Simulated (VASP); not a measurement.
Input of a VASP 6.6.1 run:

Contents of INCAR:

```
SYSTEM = TaO2
ALGO = Normal ; EDIFF = 1E-6
ENCUT = 520 ; GGA = PE
ISIF = 2 ; ISMEAR = 0
ISPIN = 2 ; LASPH = .TRUE.
LCHARG = .FALSE. ; LDAU = .TRUE.
LDAUJ = 0 0 ; LDAUL = 2 -1
LDAUPRINT = 1 ; LDAUTYPE = 2
LDAUU = 2 0 ; LMAXMIX = 4
LORBIT = 11 ; LREAL = .FALSE.
LWAVE = .FALSE. ; MAGMOM = 0.5 0 0
NELM = 60 ; PREC = Accurate
SIGMA = 0.05
```

Contents of KPOINTS:

```
k-points
0
G
  7 7 7
  0 0 0
```

File POSCAR:

```
TaO2
1.0
    1.5280424400      0.8822157100      4.6198478000
   -1.5280424400      0.8822157100      4.6198478000
    0.0000000000     -1.7644314300      4.6198478000
Ta O
1 2
Direct
    0.0000000000      0.0000000000      0.0000000000
    0.2520000000      0.2520000000      0.2520000000
    0.7480000000      0.7480000000      0.7480000000
```

Potentials or basis: VASP PAW PBE potentials, release 64 (Ta_pv, O).

Launch:

```sh
$ cat potpaw_PBE.64/Ta_pv/POTCAR potpaw_PBE.64/O/POTCAR > POTCAR
$ mpirun -np 1 vasp_std > vasp.out
```

Question: Estimate the band gap on the k mesh.

Answer: None (metal or under the smearing width).

Question: What does it give for the site moments?

Answer: Ta +0.36; O +0.02 μB.

Eigenvalues of the final occupation matrices:
```tsv
site	spin	trace	eigenvalues
site 1 d	1	1.28	0.20 0.24 0.24 0.30 0.30
site 1 d	2	0.92	0.14 0.15 0.15 0.24 0.24
```

Spin-orbit coupling is left out, which matters for the levels of Ta. The state reached can hang on the start; a lower one may exist.

Run time: the PBE+U single point behind this (3 atoms in its input) took 3.6 min on one MPI rank of Intel Xeon 6975P-C (Granite Rapids). The host was shared, so the time is rough.
